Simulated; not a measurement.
Structure search for Hf4Ge2W

The calculation used DFT PBE, scalar-relativistic, plane waves, PAW. All cells share a 420 eV cutoff and Γ-centred k meshes spaced at most about 0.3 Å⁻¹ (about 0.25 or finer for metals, 2π included). No spin polarisation.

Energies over the elements count from the elements' standard structures at the same level, with no fitted energy shifts.

These are static total energies at zero pressure. Larger cells and other orderings weren't all tried, so the list isn't exhaustive. Spin–orbit coupling, which can matter for Hf and W, is left out.

Invented guesses were relaxed alike, and ends that match in structure were merged. ΔE counts from the first row. Coordination counts Hf or W atoms around Ge (for each partner element, those within 1.25 times its shortest distance or 1.15 times the sum of covalent radii, where it is the nearest in units of that sum or under 1.3; a plus sign parts groups by distance over the sum of covalent radii; a slash parts the counts of unlike sites).

```tsv
#	reached from	type and space group	atoms	Å³/atom	coordination	ΔE (meV/atom)	gap on mesh (eV)
1	a cell proposed by chemical analogy	I4/mmm (No. 139)	7	19.0	Ge 10	0	0.00
2	a cell proposed by chemical analogy	P4/nmm (No. 129)	14	19.0	Ge 10/8+2	11	0.00
3	random cell	P4/mmm (No. 123)	7	20.1	Ge 8/8+4	105	0.00
4	a cell proposed by chemical analogy	I4/mcm (No. 140)	14	19.7	Ge 10	120	0.00
5	random cell	P4/mmm (No. 123)	7	19.8	Ge 8+2	143	0.00
```

The lowest: Space group I4/mmm (No. 139), tetragonal, a = 3.470 Å, c = 22.078 Å. Hf on its first site is surrounded by 4 Ge at 2.88 Å, 4 W at 2.90 Å, 2 Hf at 3.05–3.10 Å and 4 Hf at 3.47 Å; Hf on its second site is surrounded by 4 Ge at 2.90 Å, 5 Hf at 3.05–3.06 Å, 1 Ge at 3.38 Å and 4 Hf at 3.47 Å; Ge is surrounded by 8 Hf at 2.88–2.90 Å, 1 W at 3.06 Å, 1 Hf at 3.38 Å and 4 Ge at 3.47 Å; around W lie 8 Hf at 2.90 Å, 2 Ge at 3.06 Å and 4 W at 3.47 Å. Its energy over the elements is −0.33 eV/atom. A negative formation energy is needed for stability but isn't enough: competing phases decide. An observed structure of this formula, if there is one, may be missing.

Space group I4/mmm (No. 139). a = 3.470 Å, b = 3.470 Å, c = 22.078 Å, α = 90.00°, β = 90.00°, γ = 90.00°
```
atom  site  symmetry       x       y       z
  Hf    4e       4mm  0.0000  0.0000  0.4299
  Hf    4e       4mm  0.5000  0.5000  0.2084
  Ge    4e       4mm  0.0000  0.0000  0.1386
   W    2a     4/mmm  0.0000  0.0000  0.0000
```

The second: Space group P4/nmm (No. 129), tetragonal, a = 3.449 Å, c = 22.389 Å. Around Hf on its first site lie 4 Ge at 2.85 Å, 5 W at 2.92–3.07 Å, 1 Hf at 3.03 Å and 4 Hf at 3.45 Å; Hf on its second site is surrounded by 4 Ge at 2.89 Å, 5 Hf at 3.03–3.06 Å, 1 Ge at 3.39 Å and 4 Hf at 3.45 Å; around Ge on its first site lie 8 Hf at 2.85–2.89 Å, 1 W at 3.08 Å, 1 Hf at 3.40 Å and 4 Ge at 3.45 Å; W is surrounded by 4 W at 2.85 Å, 5 Hf at 2.92–3.07 Å, 1 Ge at 3.08 Å and 4 W at 3.45 Å; 3 more sites not described. Counting Hf or W atoms around Ge, the first has Ge 10 and the second has Ge 10/8+2. Cells relaxed within their symmetry can be saddle points. Some structure types and database cells were kept out of the candidates from the start, so a known form may be missing.
